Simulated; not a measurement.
## BaGeHBr: single run

The input file (plane waves):

```yaml
crystal:
  lattice:
    - [2.327776, 4.031821, 0.0]
    - [-2.327776, 4.031821, 0.0]
    - [0.0, 0.0, 5.605535]
  atoms:
    - { symbol: Br, position: [0.6667, 0.6666, 0.5506] }
    - { symbol: Ba, position: [0.0, 0.0, 0.0] }
    - { symbol: Ge, position: [0.3333, 0.3334, 0.4463] }
    - { symbol: H, position: [0.6667, 0.6666, 0.883] }
  symmetry: { tolerance: 0.0003 }
kpoints:
  mp_grid: { grid: [5, 5, 3], shift: [0, 0, 0] }
magnetization:
  spin_polarized: false
scf:
  occupations: { method: cold, width: 0.0186 }
  max_iter: 60
hamiltonian:
  pseudopotentials: { kind: paw }
  xc: r2scan
basis:
  ecutwfc: "520 ev"
output:
  forces: true
  stress: true
  eigenvalues: true
```

Launch command:

```bash
dft run input.yaml --threads 1 --pin off --max-ram 2560MiB --backend cpu --events-out ev --progress --plain --runs-dir out
```

Origin of the cell: a known structure type with other elements, at an estimated volume, so it need not be a known compound.

Output:

```
Error: YAML parse error: error: line 23 column 12: unknown unit factor `ev` — a unit is read by its exact case: `eV` is a unit here, `ev` is not
  --> <input>:23:12
   |
21 |   xc: r2scan
22 | basis:
23 |   ecutwfc: "520 ev"
   |            ^ unknown unit factor `ev` — a unit is read by its exact case: `eV` is a unit here, `ev` is not
24 | output:
25 |   forces: true
   |
```

Question: What is wrong with this input?

Answer: It holds a cutoff in the wrong unit: `basis.ecutwfc` typed as "520 ev". The input was rejected before any iteration.

Time and hardware: the run behind this (4 atoms in its input) lasted 0.03 s of wall time on one thread of Intel Xeon 6975P-C (Granite Rapids). The host was shared, so the time is rough. The program was a development build.
